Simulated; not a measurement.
## Structures of As$_{3}$Pt: which is lowest?

Plane-wave DFT with scalar-relativistic PAW potentials, cutoff 420 eV, Γ-centred meshes chosen by cell and gap, Gaussian smearing with energies taken to zero width. Every cell was relaxed (cell and atoms) in a run of its own, within the symmetry of its start. Functional: PBE.

Relaxed structures (starts from databases or built by putting these elements on another compound's sites):
A. Fm-3m, 4 atoms in the computed cell, a = 6.571 Å; sites (symmetry × multiplicity) As -43m × 8 + m-3m × 4, Pt m-3m × 4; start: built
B. P6/mmm, 4 atoms in the computed cell, a = 4.794 Å, c = 4.860 Å; sites (symmetry × multiplicity) As -6m2 × 2 + 6/mmm × 1, Pt 6/mmm × 1; start: built
C. P6_3/mmc, 8 atoms in the computed cell, a = 4.023 Å, c = 14.005 Å; sites (symmetry × multiplicity) As -6m2 × 2 + 3m. × 4, Pt -6m2 × 2; start: built
D. Pm-3m, 4 atoms in the computed cell, a = 4.163 Å; sites (symmetry × multiplicity) As 4/mm.m × 3, Pt m-3m × 1; start: built
E. Pm-3n, 8 atoms in the computed cell, a = 5.276 Å; sites (symmetry × multiplicity) As -4m.2 × 6, Pt m-3. × 2; start: built

Question: Rank them by energy. Could pressure change the order?

Answer:
```csv
structure,group,E − E(lowest) (meV/atom),V (Å³/atom),gap on mesh (eV)
C,P6_3/mmc,0.0,24.54,0.00
A,Fm-3m,7.8,17.73,0.00
D,Pm-3m,56,18.04,0.00
E,Pm-3n,114,18.35,0.00
B,P6/mmm,342,24.18,0.00
```

C is lowest, 8 meV/atom under A. A is denser by 6.80 Å³/atom, so pressure favours it: ΔE/ΔV, with ΔE in eV and 1 eV/Å³ = 160.2 GPa, gives about 0.2 GPa for equal enthalpy if both cells were rigid, a rough figure since the two compress differently. Without a dispersion term the weakly bound lowest cell is too large, so ΔV and this pressure are artefacts in part: a slight pressure closes the gap between layers first. Other structures may lie lower than all of these, and vibrations aren't counted.

Spin-orbit coupling is left out, which matters for the bands of heavy elements.

Run times: 5 timed runs behind this (PBE cell relaxation; inputs of 4 to 8 atoms) took 44 s to 1.8 min of wall time each (median 93 s), on one thread of Arm Neoverse V2. Launch command: `dft run input.yaml --threads 1 --pin off --max-ram 2560MiB --backend cpu --events-out ev --progress --plain --runs-dir out`. The hosts were shared with other jobs. The program was a development build.
